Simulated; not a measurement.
¹¹B nuclear quadrupole resonance in K3B6BrO10

Cell: a measured structure from the Crystallography Open Database (COD) whose atoms were relaxed with PBE, the cell held.

Space group R3m:H (No. 160); a = 10.1252, c = 8.8687 Å, γ = 120.00°.

```csv
site,Wyckoff,site symmetry,x,y,z
K,9b,.m,0.8466,0.6933,0.2154
B4,9b,.m,0.0872,0.1745,0.5457
B7,9b,.m,0.3007,0.1503,0.6608
Br,3a,3m,0.0000,0.0000,0.9990
O11,3a,3m,0.0000,0.0000,0.5538
O12,9b,.m,0.1105,0.8895,0.3880
O15,18c,1,0.2338,0.2349,0.6245
```

One atom of each set is listed; the run and its k-mesh use a cell of 20 atoms with edges of 6.55, 6.55, 6.55 Å.

Method: Kohn–Sham DFT, r2SCAN, plane waves and PAW, scalar-relativistic, 500 eV cutoff, Γ-centred 4×4×4 k-points, Fermi–Dirac smearing 0.02 eV.

¹¹B: I = 3/2, Q = 40.59 mb (year-2017 value). Static lattice, zero field.

Q: Predict the zero-field ¹¹B lines of each site.

A: For I = 3/2 there is one line, ν = (|C_Q|/2)(1 + η²/3)^½.

```json
{"site": "B4", "atoms": "3", "V_zz (10²¹ V/m²)": "0.64", "C_Q (MHz)": "0.631", "η": "0.18", "line frequencies (MHz)": "0.317"}
{"site": "B7", "atoms": "3", "V_zz (10²¹ V/m²)": "2.60", "C_Q (MHz)": "2.55", "η": "0.06", "line frequencies (MHz)": "1.28"}
```

Q: And for ¹⁰B (I = 3, Q = 84.59 mb) on B7?

A: C_Q scales with Q to 5.32 MHz, with lines at 0.00001, 0.00168, 0.0654, 0.235, 0.300, 0.765, 0.766, 0.830, 0.832, 1.33, 1.33, 1.33, 1.33 MHz.

At B7 V_zz stands upright on the plane through its three neighbours (within 5°).

The largest force is 0.3 eV/Å, so the atoms aren't at the calculated equilibrium and relaxing them would move these values.

Timing: the run behind this (20 atoms in its input) took 91 s on one thread of Arm Neoverse V1. Launch command: `dft run input.yaml --threads 1 --pin off --max-ram 2560MiB --backend cpu --events-out ev --progress --plain --runs-dir out`. The host was shared with other jobs. The program was a development build.
